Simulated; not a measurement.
The calculation used DFT PBE, scalar-relativistic, plane waves, PAW. Settings: cutoff 420 eV, Γ-centred meshes spaced at most about 0.3 Å⁻¹, and about 0.25 Å⁻¹ or finer for metals (2π included), Gaussian smearing. Spin is collinear in cells that carry moments; the others ran without spin or lost their moments.

Each guess is relaxed in cell and atoms at zero pressure, on a coarse mesh first where it starts far from rest and then on a converged one. The steps can't lower the symmetry of the start, but it can rise. Energies are static (0 K, no zero-point motion).

Two unrelaxed guesses for CdAgF₄:

Guess 1.

```xyz
6
Lattice="4.1580 0.0000 0.0000 0.0000 4.1580 0.0000 0.0000 0.0000 6.6495" Properties=species:S:1:pos:R:3 pbc="T T T"
Cd    0.0000    0.0000    0.0000
Ag    2.0790    2.0790    3.3247
F     0.0000    0.0000    4.5495
F     2.0790    0.0000    0.0000
F     0.0000    2.0790    0.0000
F     0.0000    0.0000    2.1000
```

Guess 2.

```xyz
6
Lattice="4.3173 0.0000 0.0000 0.0000 4.3173 0.0000 0.0000 0.0000 6.0880" Properties=species:S:1:pos:R:3 pbc="T T T"
Cd    0.0000    0.0000    0.0000
Ag    2.1586    2.1586    3.0440
F     2.1586    0.0000    4.5601
F     0.0000    2.1586    1.5278
F     2.1586    0.0000    1.5278
F     0.0000    2.1586    4.5601
```

Question: Which guess leads to the lower structure, and by how much?

Answer: Guess 2 ends lower, by 0.39 eV/atom. Guess 1: P4/mmm at 19.2 Å³/atom → P4/mmm at 19.1 Å³/atom; Guess 2: P4/mmm at 18.9 Å³/atom → P4/mmm at 13.7 Å³/atom. Counting F atoms around Ag and Cd (those within 1.25 times the shortest such distance or 1.15 times the sum of covalent radii; a plus sign parts nearer from farther groups; the shortest distance is added where it is long for a bond), the end of guess 1 has Cd 6, Ag 8+8 from 3.2 Å and the end of guess 2 has Cd 8 from 2.4 Å, Ag 8. End of guess 1. Conventional cell: a = 4.179 Å, c = 6.548 Å. Around Cd lie 6 F at 2.09–2.13 Å; Ag is surrounded by 8 F at 3.17 Å (long contacts); F on a site of symmetry 4mm has 1 Cd at 2.13 Å, 1 F at 2.29 Å, 4 F at 2.98 Å and 4 Ag at 3.17 Å; 1 more site not described. End of guess 2. Conventional cell: a = 3.886 Å, c = 5.454 Å. Cd has 8 F at 2.37 Å; Ag is surrounded by 8 F at 2.38 Å; F has 2 Cd at 2.37 Å, 2 Ag at 2.38 Å and 6 F at 2.72–2.75 Å.

Ends held by symmetry can be saddle points. In P4/mmm at 19.1 Å³/atom an odd number of electrons in the primitive cell allows no gap without spin; a larger cell or a magnetic state could open one. A magnetic state wasn't ruled out in cells without spin, among them P4/mmm at 19.1 Å³/atom. Another magnetic order may lie lower.
